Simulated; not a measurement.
The cell is an ordered 4-atom cell of Cd2SeO on the zincblende lattice (R3m); cell and atoms were relaxed with r2SCAN. The symmetry is R3m (No. 160, trigonal); conventional cell a = 3.915 Å, c = 19.782 Å, 21.88 Å³ an atom. O has 4 Cd at 2.17–2.32 Å; Se has 4 Cd at 2.58–2.64 Å; Cd has 3 O at 2.32 Å and 1 Se at 2.64 Å; Cd has 1 O at 2.17 Å and 3 Se at 2.58 Å.

The questions ask for values computed with an electronic-structure code on this geometry. (Calculated; non-magnetic; the phase may be known or hypothetical.)

**Question.** Is there a gap with PBE, and of what kind?

**Answer.** With PBE the bands overlap by 0.11 eV (counted from 1, band 31 peaks at Γ and band 32 bottoms out at L–Γ (0.80 of the way from L)): no gap.

**Question.** What does PBE+SOC give for the gap (8×8×8 mesh)?

**Answer.** With PBE+SOC the bands overlap by 0.11 eV (counted from 1, band 62 peaks at Γ–T (0.75 of the way from Γ) and band 63 bottoms out at L–Γ (0.80 of the way from L)): no gap.

**Question.** How does the gap change from PBE to r2SCAN (8×8×8)?

**Answer.** r2SCAN gives no gap: the lowest nominally empty band dips 0.02 eV below the top of the last filled one (its bottom at L–Γ (0.80 of the way from L), the top at Γ), so the cell is a metal or semimetal at this level.

**Question.** What do these levels agree on?

**Answer.** No level opens a gap, but no hybrid is among them, and semilocal functionals can close a real gap.

Only the levels marked +SOC include spin-orbit coupling.

Where an edge lies off the special points, it is a point of the mesh or the k point where a search put PBE's edge or least direct gap, reused for the other functionals, whose own edges may lie a little apart; PBE's own value is read along its path and can be a few hundredths of an eV high.

Timing: 5 timed runs behind this (inputs of 4 atoms) needed 15 s to 1.8 min of wall time each (median 82 s), on 2 threads of Intel Xeon Platinum 8259CL (Skylake/Cascade Lake). Of these: PBE band structure, 15 s; r2SCAN single point, 31 s; PBE relaxation, 1.7 min; r2SCAN relaxation, 1.8 min. Launch command: `dft run input.yaml --threads 2 --pin off --max-ram 2211MiB --backend cpu --events-out ev --progress --plain --runs-dir out`. This isn't a like-for-like benchmark. The hosts were shared, so the times are rough. The program was a development build.
